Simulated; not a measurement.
The cell is an ordered 8-atom cell of Y₃BN₄ on the wurtzite lattice (Cm) (it has left that coordination); cell and atoms were relaxed with r2SCAN. The symmetry is Cm (No. 8, monoclinic); a = 12.072 Å, b = 3.968 Å, c = 6.827 Å, β = 122.2° in the conventional setting, 17.29 Å³ an atom. Around B lie 2 N at 1.34–1.36 Å; around Y lie 4 N at 2.09–2.41 Å; around N lie 1 B at 1.36 Å and 3 Y at 2.41–2.53 Å; around N lie 1 B at 1.34 Å and 2 Y at 2.34 Å; around Y lie 4 N at 2.14–2.34 Å; around Y lie 4 N at 2.11–2.53 Å; around N lie 4 Y at 2.21–2.29 Å; around N lie 3 Y at 2.09–2.14 Å.

```
CELL_PARAMETERS angstrom
6.21325 -1.98416 -0.69176
6.21325 1.98416 -0.69176
-3.29813 0.00000 5.97720
ATOMIC_POSITIONS crystal
B 0.94148 0.94148 0.40384
Y 0.33965 0.33965 0.00023
N 0.82431 0.82431 0.18412
N 0.03610 0.03610 0.63974
Y 0.52352 0.52352 0.80716
Y 0.73570 0.73570 0.43689
N 0.31079 0.31079 0.64210
N 0.53845 0.53845 0.13592
```

The questions ask for values computed with an electronic-structure code on this geometry. Values at 0 K without nuclear motion; no magnetic order is allowed, and the phase may be a hypothetical one.

Given (8×8×6 mesh): The PBE gap is indirect, 1.68 eV (A to Γ), below the direct gap of 1.85 eV at Γ.

(1) What does PBE+SOC give for the gap (8×8×6 mesh)?

(2) What does r2SCAN give for the gap (8×8×6 mesh)?

(3) What does HSE06 give for the gap (4×4×4 mesh)?

(4) Estimate the gap with PBE0 on 4×4×4.

Results:

(1) With PBE+SOC the valence top lies at A and the conduction bottom at Γ, 1.68 eV higher; the smallest vertical gap, at Γ, is 1.85 eV. The gap differs by 0.00 eV from PBE's.

(2) The r2SCAN gap is indirect, 1.99 eV (A to Γ), below the direct gap of 2.15 eV at Γ. The gap differs by +0.31 eV from PBE's.

(3) With HSE06 the valence top lies at A and the conduction bottom at Γ, 2.54 eV higher; the smallest vertical gap, at Γ, is 2.71 eV. The gap differs by +0.86 eV from PBE's.

(4) The PBE0 gap is indirect, 3.23 eV (A to Γ), below the direct gap of 3.41 eV at Γ. The gap differs by +1.55 eV from PBE's.

Only the levels marked +SOC include spin-orbit coupling.

The meshes of the hybrids are coarse, so their gaps aren't converged to the digits shown.

Timing: 7 timed runs behind this (inputs of 8 atoms) took 19 s to 2.7 min of wall time each (median 2.2 min), on 4 threads of Arm Neoverse V2. Of these: PBE band structure, 19 s; r2SCAN single point, 35 s; r2SCAN relaxation, 1.8 min; PBE relaxation, 2.2 min; HSE06 single point, 2.6 min; PBE0 single point, 2.7 min. Launch command: `dft run input.yaml --threads 4 --pin off --max-ram 6451MiB --backend cpu --events-out ev --progress --plain --runs-dir out`. The times give a sense of scale, and aren't a controlled comparison. The hosts were shared, so the times are rough. The program was a development build.
